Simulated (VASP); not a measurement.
# As: free atom by spin multiplicity

As, atom in box, 1 atom in the cell. PBE, fixed spin multiplicity; PAW potentials As (PBE set).

Vacuum (Å): 15.

## Input

INCAR.step1:
```
PREC     = Accurate       # precision mode
ENCUT    = 700            # plane-wave cutoff, eV
EDIFF    = 1E-5           # SCF threshold, eV
NELM     = 70             # most SCF steps
ALGO     = All            # electronic algorithm
ISMEAR   = 0              # smearing method
SIGMA    = 0.002          # smearing width, eV
LREAL    = F              # projectors in reciprocal space
LASPH    = T              # aspherical terms in the spheres
LMAXMIX  = 4              # l up to which the mixer works
LORBIT   = 11             # projections on sites
LWAVE    = F              # write WAVECAR
LCHARG   = F              # write CHGCAR
GGA      = PE             # functional
ISYM     = 0            
ISPIN    = 2              # spin polarisation
NBANDS   = 12             # bands
NUPDOWN  = 1              # fixed moment
MAGMOM   = 1              # initial moments
```

INCAR.step2, as INCAR.step1 but for:
```
- NUPDOWN = 1
- MAGMOM = 1
+ NUPDOWN = 3
+ MAGMOM = 3
```

INCAR.step3 changes the same tags again: MAGMOM = 5; NUPDOWN = 5.

KPOINTS:
```
k-points
0
Gamma
  1 1 1
```

POSCAR:
```
As
1.0
   15.0000000000      0.0000000000      0.0000000000
    0.0000000000     15.3000000000      0.0000000000
    0.0000000000      0.0000000000     15.6000000000
As
1
Direct
    0.5000000000      0.5000000000      0.5000000000
```

Commands (each step's output is kept before the next begins):
```
cat potpaw_PBE.64/As/POTCAR > POTCAR
cp INCAR.step1 INCAR
mpirun -np 4 vasp_gam > vasp.out
rm WAVECAR CHG
cp INCAR.step2 INCAR
mpirun -np 4 vasp_gam > vasp.out
rm WAVECAR CHG
cp INCAR.step3 INCAR
mpirun -np 4 vasp_gam > vasp.out
```

## Result

- Unpaired electrons plus one, at the lowest energy: 4
- Energy of the lowest multiplicity (eV, against VASP's reference atom): -1.70

Energy by multiplicity:

| Unpaired electrons plus one | Energy (eV) | Whole occupations |
|---|---|---|
| 2 | 0.663 | yes |
| 4 | 0.000 | yes |
| 6 | 13.459 | yes |

Limits: A fixed number of unpaired electrons doesn't make a pure spin state.

VASP 6.6.1 took 1237 s on 4 cores (AMD EPYC 7R43 (Zen 3)), a shared host.
